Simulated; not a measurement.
GaSb: pressure against volume per atom

All results are calculated. Density functional stress and forces at fixed atoms, pressure and stress positive in compression, spin-unpolarised plane waves.

Cell of the first row (space group P6_3mc, No. 186):
```
CELL_PARAMETERS angstrom
4.15070 0.00000 0.00000
-2.07530 3.59460 0.00000
0.00000 0.00000 6.83520
ATOMIC_POSITIONS crystal
Ga 0.33333 0.66667 0.00072
Ga 0.66667 0.33333 0.50072
Sb 0.33333 0.66667 0.37428
Sb 0.66667 0.33333 0.87428
```

Settings of every row: periodic directions 3; functional PBE; spin orbit no; potentials PAW; wave cutoff 420 eV; k mesh 12x12x4; smearing width 0.02 eV.

Limits: small gap without spin-orbit coupling; the cell comes from a prototype or a list of computed structures and needn't be the stable phase.

Limits of some rows: metal, k mesh may be coarse (row 6, 7, 8, 9, 10, 11).

| row | volume per atom (Å³) | pressure (GPa) |
| --- | --- | --- |
| 1 | 25.495 | 10.59 |
| 2 | 26.3 | 7.94 |
| 3 | 27.122 | 5.63 |
| 4 | 27.961 | 3.63 |
| 5 | 28.817 | ? |
| 6 | 29.69 | 0.43 |
| 7 | 30.133 | -0.24 |
| 8 | 30.581 | -0.86 |
| 9 | 31.033 | -1.43 |
| 10 | 31.489 | -1.96 |
| 11 | 32.415 | -2.9 |

Question: what pressure should row 5 give?

Worked fit of pressure. Take u = (V_r/V)^(2/3) − 1 with V_r = 29.912 Å³ an atom, which is twice the finite (Eulerian) strain; such expansions in the strain, on which the Birch-Murnaghan equation of state is built, carry the rest volume and the bulk modulus. The shown rows have u = 0.1124, 0.08958, 0.06745, 0.04599, 0.00498, -0.0049, -0.01464, -0.02423, -0.03367, -0.05216. Least squares give pressure = 0.084 + 67.258 × u + 205.33 × u² + 249.4 × u³ GPa; a parabola predicts inner rows, each left out in turn, worse (root mean square 0.032 against 0.0051 GPa). The rows lie off it by 0.00, 0.00, 0.00, -0.01, 0.01, 0.00, 0.00, 0.00, 0.00, 0.00. The pressure vanishes at u = -0.0013, or V = 29.97 Å³ an atom, and there the bulk modulus with atoms relaxed is B = −V dP/dV = (2/3)(1 + u) dP/du = 44.4 GPa. The withheld row has u = 0.02517, so the fit gives 0.084 + 67.258 × (0.02517) + 205.33 × (0.02517)² + 249.4 × (0.02517)³ = 1.91 GPa.

The calculation gave 1.92 GPa. The fit lies 0.01 GPa (0.074 % of the column's range) below it, one unit of the last digit.

Wall-clock times with 4 atoms in the input: PBE single point (10 runs), 6.8 to 16 s each on 2 to 4 threads; PBE band structure, 33 s on 2 threads. They ran on various AMD EPYC, Arm Neoverse and Intel Xeon processors (where recorded). Launch command of the longest: `dft run input.yaml --threads 2 --pin off --max-ram 2211MiB --backend cpu --events-out ev --progress --plain --runs-dir out`. The times give a sense of scale, and aren't a controlled comparison. Some hosts were shared with other jobs. The program was a development build.
